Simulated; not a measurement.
Input

```yaml
crystal:
  lattice:
    - [5.1541236117, 0.0, 0.0]
    - [-2.5770618058, 4.463601982, 0.0]
    - [0.0, 0.0, 3.1084719004]
  atoms:
    - { symbol: Cd, position: [1.0, 0.0, 0.0] }
    - { symbol: Cd, position: [0.3333333333, 0.6666666667, 0.5] }
    - { symbol: Cd, position: [0.6666666667, 0.3333333333, 0.5] }
hamiltonian:
  xc: revpbe
  pseudopotentials:
    kind: paw
    paw:
      Cd: "pseudopotentials/Cd.paw"
basis:
  ecutwfc: 420
  fft_grid_basis: typed
kpoints:
  mp_grid: { grid: [8, 8, 11], shift: [0, 0, 0] }
magnetization:
  spin_polarized: false
scf:
  occupations: { method: fermi_dirac, width: 0.1 }
  lower_state_search: "off"
output:
  stress: true
```

Output

```
Engine: dft, aarch64-unknown-linux-gnu
Pseudopotentials: kind: paw
Pseudopotential: Cd, paw, valence charge 20, recommended cutoff 420 eV (normal) 
Functional definition: revPBE
  parameter kappa = 1.245
  parameter beta = 0.06672455060314922
  exchange = pbe_x(kappa = kappa, mu = beta*pi^2/3)
  correlation = pbe_c(beta = beta)
Crystal: 3 atoms, lattice volume = 71.513 Å³
Basis set: ecut = 420 eV, 1409 PW (Γ)
Bands: 35, of which v1, the nominal top of the filled ones, is band 30 counted from 1 (29 counted from 0)
Symmetry: 24 space group operations
Space group: P6/mmm (ITA 191), of the structure as read, at distance tolerance 4.2e-5 Å
k-points: 60 of 704
Non-local potential: Cd, projectors of the file, l = 0: 3, l = 1: 2, l = 2: 2, l = 3: 1
PAW form: soft (Blöchl's): semilocal exchange-correlation on the pseudo side does not see the compensation charge
PAW frozen core: Cd, regenerated for the run's functional, and the local potential with it (the file was generated under x = pbe(κ = 0.804, μ = 0.2195149727645171), c = pbe(β = 0.06672455060314922))
PAW one-centre angular grid: Cd, 590 points (default); XC on 64 Gauss nodes
Initial density: superposition of atomic densities (neutral atoms: chi_scale 0, normalization atom), corrected by the library's trained network
Initial wavefunctions: pseudopotential atomic-orbital guess
Functional: x = revpbe(κ = 1.245, μ = 0.2195149727645171), c = pbe(β = 0.06672455060314922)
SCF iter   1: F=—  HF=-24780.796303 eV  |F-HF|=—  |Δ(HF+E_count)|=         —  Δρ=3.12e-3  dr2=6.01e-3  ethr=1.77e-3  ⟨swp⟩=5.5  Hψ=7277  notcnv=0
SCF iter   2: F=—  HF=-24780.795436 eV  |F-HF|=—  |Δ(HF+E_count)|=   8.67e-4  Δρ=1.14e-3  dr2=9.47e-4  ethr=1.00e-5  ⟨swp⟩=2.1  Hψ=3517  notcnv=0
SCF iter   3: F=—  HF=-24780.795372 eV  |F-HF|=—  |Δ(HF+E_count)|=   6.41e-5  Δρ=4.39e-4  dr2=1.46e-4  ethr=1.58e-6  ⟨swp⟩=2.1  Hψ=3120  notcnv=0
SCF iter   4: F=—  HF=-24780.795406 eV  |F-HF|=—  |Δ(HF+E_count)|=   3.39e-5  Δρ=9.45e-5  dr2=1.19e-5  ethr=2.43e-7  ⟨swp⟩=2.7  Hψ=3080  notcnv=0
SCF iter   5: F=—  HF=-24780.795414 eV  |F-HF|=—  |Δ(HF+E_count)|=   7.95e-6  Δρ=1.98e-5  dr2=3.63e-7  ethr=1.98e-8  ⟨swp⟩=2.0  Hψ=2302  notcnv=0
SCF iter   6: F=-24780.795414 eV  HF=-24780.795414 eV  |F-HF|=4.89e-9  |Δ(HF+E_count)|=   7.01e-9  Δρ=4.74e-6  dr2=2.38e-8  ethr=1.67e-10  ⟨swp⟩=4.0  Hψ=6484  notcnv=0
SCF 1 converged in 6 iterations: F = -24780.795414 eV  dr2 = 2.38e-8
SCF converged after 6 iterations
Free energy (F): -24780.795414 eV
Harris-Foulkes:  -24780.795414 eV  (|F-HF|=4.89e-9)
Internal energy: -24780.757948 eV  (E = F + TS)
E sigma→0 (E₀):  -24780.776681 eV
Entropy (-TS):   -0.037466 eV (-12.489 meV/atom)
Fermi energy:    12.997505 eV
--- Per-component energies (eV) ---
  E_band       = -1271.890616
  E_kinetic    = 1513.665481
  E_local      = -9272.592797  (includes V_loc(G=0)·N_el)
  E_nonlocal   = 94.218736
  E_hartree    = 4336.939243
  E_xc         = -531.037839
  E_vxc        = -664.974672  (∫ρ·V_xc dr)
  E_paw        = -12264.600873  (= ΣΔE_a)
  E_vpaw       = -1616.084145  (= ΣTr[D̂ρ^β])
  E_aug_tail   = 0.000041  (compensation charges beyond the density's cutoff)
  E_ewald      = -8657.108497
  E_core_change = -0.241441  (= ΣΔE_core)
  E_smearing   = -0.037466  (= −TS)
  E_closure    = -0.000000  (closes the sum)
  Σ components = -24780.795414   (vs F -24780.795414, Δ=0.00e0)
--- Stress (GPa, compression-positive) ---
        1.351347      -0.000000       0.000000
       -0.000000       1.351347       0.000000
        0.000000       0.000000       1.340563
  P = ⅓ Tr σ = 1.3478 GPa (13.478 kbar)
```

Time and hardware: the revPBE equation of state behind this (3 atoms in its input) took 3 s on 2 threads (processor not recorded). The program was a development build.
